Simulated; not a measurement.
**Structure relaxation of Ta3Se**

All numbers below come from DFT PBE, scalar-relativistic, plane waves, PAW.

Ta3Se was placed on the anti-ReO3 structure type (Pm-3m, No. 221), with Se in place of Re, Ta in place of O, at a guessed volume.

The final relaxation ran on this input, with the default PAW datasets:

```yaml
crystal:
  lattice:
    - [4.7660016474, 0.0, 0.0]
    - [0.0, 4.7660016474, 0.0]
    - [0.0, 0.0, 4.7660016474]
  atoms:
    - { symbol: Ta, position: [0.5, 0.0, 0.0] }
    - { symbol: Ta, position: [0.0, 0.5, 0.0] }
    - { symbol: Ta, position: [0.0, 0.0, 0.5] }
    - { symbol: Se, position: [0.0, 0.0, 0.0] }
basis:
  ecutwfc: 420
kpoints:
  mp_grid: { grid: [10, 10, 10] }
hamiltonian:
  xc: pbe
scf:
  occupations: { method: gaussian, width: 0.1 }
output:
  forces: true
  stress: true
  eigenvalues: true
relax:
  adjacent_minimum: "off"
  f_tol: 0.01
  max_steps: 80
  cell: { stress_tol: 0.05 }
```

It can be run as:

```bash
dft run input.yaml --threads 1 --pin off --backend cpu --events-out ev --progress --plain --runs-dir out  # memory cap (--max-ram) not shown
```

End of the output:

```
SCF converged after 5 iterations
Free energy (F): -35258.255454 eV
Harris-Foulkes:  -35258.255454 eV  (|F-HF|=1.46e-11)
Internal energy: -35258.220740 eV  (E = F + TS)
E sigma→0 (E₀):  -35258.238097 eV
Entropy (-TS):   -0.034714 eV (-8.679 meV/atom)
Fermi energy:    10.703318 eV
--- Per-component energies (eV) ---
  E_band       = -1041.646174
  E_kinetic    = 1213.621310
  E_local      = -6555.795691  (includes V_loc(G=0)·N_el)
  E_nonlocal   = -552.506245
  E_hartree    = 2837.749412
  E_xc         = -754.557145
  E_vxc        = -703.703147  (∫ρ·V_xc dr)
  E_paw        = -27100.606183  (= ΣΔE_a)
  E_vpaw       = -118.761306  (= ΣTr[D̂ρ^β])
  E_aug_tail   = -0.000166  (compensation charges beyond the density's cutoff)
  E_ewald      = -4346.126032
  E_smearing   = -0.034714  (= −TS)
  E_closure    = 0.000000  (closes the sum)
  Σ components = -35258.255454   (vs F -35258.255454, Δ=0.00e0)
--- Forces (eV/Å), atoms counted from 1 ---
  atom   1  Ta     0.00000000     0.00000000     0.00000000
  atom   2  Ta     0.00000000     0.00000000     0.00000000
  atom   3  Ta     0.00000000     0.00000000     0.00000000
  atom   4  Se     0.00000000     0.00000000     0.00000000
  max |Σ_I F_I| component: 4.40e-30 eV/Å
--- Stress (GPa, compression-positive) ---
       -0.000757       0.000000       0.000000
        0.000000      -0.000757       0.000000
        0.000000       0.000000      -0.000757
  P = ⅓ Tr σ = -0.0008 GPa (-0.008 kbar)
--- Relaxed structure (3 steps of the walk, 3 accepted, 1 SCFs on fresh bases) ---
  F+E_penalty+E_count = -35258.25545369 eV   max|allowed force component| = 2.054e-30 eV/Å   (the final SCF, on the basis selected at the relaxed cell)
  cell:  # Å, volume = 108.0660 Å³
    - [4.763173, 0.000000, 0.000000]
    - [0.000000, 4.763173, 0.000000]
    - [0.000000, 0.000000, 4.763173]
  atoms:
    - { symbol: Ta, position: [0.5, 0.000000, 0.000000] }
    - { symbol: Ta, position: [0.000000, 0.5, 0.000000] }
    - { symbol: Ta, position: [0.000000, 0.000000, 0.5] }
    - { symbol: Se, position: [0.000000, 0.000000, 0.000000] }
```

Absolute energies hang on the potentials; compare differences alone.

The result has space group Pm-3m (No. 221). Around Ta lie 2 Se at 2.38 Å; Se has 6 Ta at 2.38 Å.

Against the elements it lies at 1.90 eV/atom. The zero of energy is the elements' standard structures at the same level; no fitted shifts are applied.

For metals, differences of a few meV/atom aren't resolved. Spin–orbit coupling is left out.

Symmetry constrained the relaxation, so the result can be a saddle point.

Cost: 5 timed runs behind this took 1.8 to 36 s of wall time each (median 9.5 s), on one thread (processor not recorded). For example: PBE single point, 1.8 s; PBE cell relaxation (2 runs), 9.5 to 36 s each. This isn't a like-for-like benchmark. The program was a development build.
